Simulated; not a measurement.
Input

```yaml
crystal:
  lattice:
    - [5.1689853812, 0.0, 0.0]
    - [-2.5844926906, 4.4764726519, 0.0]
    - [0.0, 0.0, 3.0836093036]
  atoms:
    - { symbol: Sb, position: [1.0, 0.0, 1.0] }
    - { symbol: Sb, position: [0.3333333333, 0.6666666667, 0.5] }
    - { symbol: Sb, position: [0.6666666667, 0.3333333333, 0.5] }
hamiltonian:
  xc: lda
  pseudopotentials:
    kind: paw
    paw:
      Sb: "pseudopotentials/Sb.paw"
basis:
  ecutwfc: 420
  fft_grid_basis: typed
kpoints:
  mp_grid: { grid: [8, 8, 11], shift: [0, 0, 0] }
magnetization:
  spin_polarized: false
scf:
  occupations: { method: fermi_dirac, width: 0.1 }
  lower_state_search: "off"
output:
  stress: true
```

Terminal output

```
Warning: the record states the generating functional pbe (its physics header spells it `PBE`), which answers neither for hamiltonian.xc's functional nor for the lda family's — results may be inconsistent (PPs are generated against a specific XC)
Engine: dft, aarch64-unknown-linux-gnu
Pseudopotentials: kind: paw
Pseudopotential: Sb, paw, valence charge 15, recommended cutoff 420 eV (normal) 
Functional definition: SPW92
  exchange = slater_x
  correlation = pw_c
Crystal: 3 atoms, lattice volume = 71.351 Å³
Basis set: ecut = 420 eV, 1373 PW (Γ)
Bands: 27, of which v1, the nominal top of the filled ones, is band 23 counted from 1 (22 counted from 0)
Symmetry: 24 space group operations
Space group: P6/mmm (ITA 191), of the structure as read, at distance tolerance 4.1e-5 Å
k-points: 60 of 704
Non-local potential: Sb, projectors of the file, l = 0: 2, l = 1: 2, l = 2: 2, l = 3: 2
PAW form: soft (Blöchl's): semilocal exchange-correlation on the pseudo side does not see the compensation charge
PAW frozen core: Sb, regenerated for the run's functional, and the local potential with it (the file was generated under x = pbe(κ = 0.804, μ = 0.2195149727645171), c = pbe(β = 0.06672455060314922))
PAW one-centre angular grid: Sb, 590 points (default); XC on 64 Gauss nodes
Initial density: superposition of atomic densities (neutral atoms: chi_scale 0, normalization atom), corrected by the library's trained network
Initial wavefunctions: pseudopotential atomic-orbital guess
Functional: x = slater, c = lda
SCF iter   1: F=—  HF=-19006.746884 eV  |F-HF|=—  |Δ(HF+E_count)|=         —  Δρ=7.77e-3  dr2=2.51e-2  ethr=1.77e-3  ⟨swp⟩=6.0  Hψ=7088  notcnv=0
SCF iter   2: F=—  HF=-19006.738503 eV  |F-HF|=—  |Δ(HF+E_count)|=   8.38e-3  Δρ=4.30e-3  dr2=8.49e-3  ethr=5.58e-5  ⟨swp⟩=1.1  Hψ=2123  notcnv=0
SCF iter   3: F=—  HF=-19006.735721 eV  |F-HF|=—  |Δ(HF+E_count)|=   2.78e-3  Δρ=5.57e-4  dr2=3.18e-4  ethr=1.89e-5  ⟨swp⟩=2.6  Hψ=2979  notcnv=0
SCF iter   4: F=—  HF=-19006.735630 eV  |F-HF|=—  |Δ(HF+E_count)|=   9.13e-5  Δρ=2.45e-4  dr2=2.06e-5  ethr=7.06e-7  ⟨swp⟩=2.0  Hψ=2974  notcnv=0
SCF iter   5: F=—  HF=-19006.735608 eV  |F-HF|=—  |Δ(HF+E_count)|=   2.21e-5  Δρ=6.29e-5  dr2=3.26e-6  ethr=4.58e-8  ⟨swp⟩=2.0  Hψ=2978  notcnv=0
SCF iter   6: F=—  HF=-19006.735607 eV  |F-HF|=—  |Δ(HF+E_count)|=   7.72e-7  Δρ=2.18e-5  dr2=3.41e-7  ethr=7.24e-9  ⟨swp⟩=2.7  Hψ=2386  notcnv=0
SCF iter   7: F=-19006.735607 eV  HF=-19006.735607 eV  |F-HF|=3.10e-8  |Δ(HF+E_count)|=   1.07e-7  Δρ=7.43e-6  dr2=2.52e-8  ethr=2.22e-10  ⟨swp⟩=5.0  Hψ=6115  notcnv=0
SCF 1 converged in 7 iterations: F = -19006.735607 eV  dr2 = 2.52e-8
SCF converged after 7 iterations
Free energy (F): -19006.735607 eV
Harris-Foulkes:  -19006.735607 eV  (|F-HF|=3.10e-8)
Internal energy: -19006.685978 eV  (E = F + TS)
E sigma→0 (E₀):  -19006.710793 eV
Entropy (-TS):   -0.049629 eV (-16.543 meV/atom)
Fermi energy:    13.332644 eV
--- Per-component energies (eV) ---
  E_band       = -356.725052
  E_kinetic    = 631.275908
  E_local      = -4030.947202  (includes V_loc(G=0)·N_el)
  E_nonlocal   = 1098.637127
  E_hartree    = 1862.337154
  E_xc         = -417.789008
  E_vxc        = -297.336596  (∫ρ·V_xc dr)
  E_paw        = -13278.384117  (= ΣΔE_a)
  E_vpaw       = -1483.040761  (= ΣTr[D̂ρ^β])
  E_aug_tail   = -0.000006  (compensation charges beyond the density's cutoff)
  E_ewald      = -4873.492305
  E_core_change = 1.676471  (= ΣΔE_core)
  E_smearing   = -0.049629  (= −TS)
  E_closure    = -0.000000  (closes the sum)
  Σ components = -19006.735607   (vs F -19006.735607, Δ=0.00e0)
--- Stress (GPa, compression-positive) ---
        7.892387       0.000000       0.000000
       -0.000000       7.892387       0.000000
        0.000000       0.000000       4.815824
  P = ⅓ Tr σ = 6.8669 GPa (68.669 kbar)
```

Launched by

```sh
dft run input.yaml --threads 2 --pin off --max-ram 5120MiB --backend cpu --events-out ev --progress --plain --runs-dir out
```

On 2 threads of Arm Neoverse V1 (shared host) this took about 4.2 s of wall time and 7.7 s of CPU time.
